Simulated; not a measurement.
CaCuI3 in 6 trial structures

CaCuI3 was placed in 6 structures, borrowed from other compounds or built from prototypes, and relaxed with PBEsol and then r2SCAN+rVV10, symmetry kept. Energies are static, from a final single point; gaps are the least over its mesh and special points. The cells were built from prototypes, so some may not be known phases; spin polarisation is off.

```csv
start,ends in,volume (Å³/atom),"energy, r2SCAN+rVV10 (meV/atom)","gap, r2SCAN+rVV10 (eV)",shaken (PBEsol)
KZnF3 type (No. 221),Pm-3m,32.35,438,metal,falls 371 meV
KNbO3 type (No. 160),R3m,36.01,322,metal,not tested
BiSbTe3 type (No. 160),R3m,34.98,12,1.82,returns (10 atoms)
NaFeF3 type (No. 63),Cmcm,29.80,88,1.79,not tested
NaNbO3 type (No. 148),R-3,35.01,0,2.67,not tested
NaNbO3 type (No. 161),R-3c,35.85,34,2.95,not tested
```
Energies count from the lowest cell; the last column tells what a randomly displaced small cell does when relaxed without symmetry, which tests only the distortions that fit it.

Of the symmetric cells the lowest is the one started from NaNbO3 type (No. 148), which ends in R-3 (No. 148), 12 meV an atom below the next (BiSbTe3 type (No. 160)). With PBEsol some shaken cells land within 15 meV an atom of the lowest symmetric one. Other structures, not tried here, could lie lower.

The cells shaken are PBEsol's, whose volumes can differ from those tabled by ten per cent. The falls are PBEsol's, in meV an atom on the shaken cell's own mesh; a cell that falls isn't a minimum, and its place in the table may change once it distorts.

The cells in order of energy (the first three):
- NaNbO3 type (No. 148): R-3, 35.01 Å³ an atom. Ca is surrounded by 6 I at 3.12 Å; Cu is surrounded by 3 I at 2.55 Å and 1 Cu at 2.65 Å; I is surrounded by 1 Cu at 2.55 Å and 2 Ca at 3.12 Å.
- BiSbTe3 type (No. 160): R3m, 34.98 Å³ an atom. Around Cu lie 3 I at 2.53 Å; around Ca lie 6 I at 3.11 Å; around I lie 3 Ca at 3.11 Å; around I lie 3 Cu at 2.53 Å.
- NaNbO3 type (No. 161): R-3c, 35.85 Å³ an atom. Ca has 6 I at 3.11 Å; Cu has 3 I at 2.52 Å; I has 1 Cu at 2.52 Å and 2 Ca at 3.11 Å.

The lowest symmetric cell:
```xyz
10
Lattice="3.7823 2.1837 7.0651 -3.7823 2.1837 7.0651 0.0000 -4.3674 7.0651" Properties=species:S:1:pos:R:3 pbc="T T T"
Ca    0.0000    0.0000   14.1232
Ca    0.0000    0.0000    7.0721
Cu    0.0000    0.0000   19.8691
Cu    0.0000    0.0000    1.3261
I    -2.5351    0.0141    8.8863
I     1.2797    2.1884    8.8863
I     1.2553   -2.2025    8.8863
I     2.5351   -0.0141   12.3090
I    -1.2797   -2.1884   12.3090
I    -1.2553    2.2025   12.3090
```

Spin-orbit coupling is left out, which matters wherever the heavy atoms make up the band edges.

Wall time of the runs with 5 to 10 atoms in the input: r2SCAN+rVV10 single point (6 runs), 41 s to 2.5 min each; PBEsol relaxation (8 runs), 45 s to 22 min each; r2SCAN+rVV10 relaxation (6 runs), 96 s to 9.5 min each. They ran on 2 to 4 threads of various Arm Neoverse and Intel Xeon processors. Launch command of the longest: `dft run input.yaml --threads 2 --pin off --max-ram 2211MiB --backend cpu --events-out ev --progress --plain --runs-dir out`. The times give a sense of scale, and aren't a controlled comparison. The hosts were shared, so the times are rough. The program was a development build.
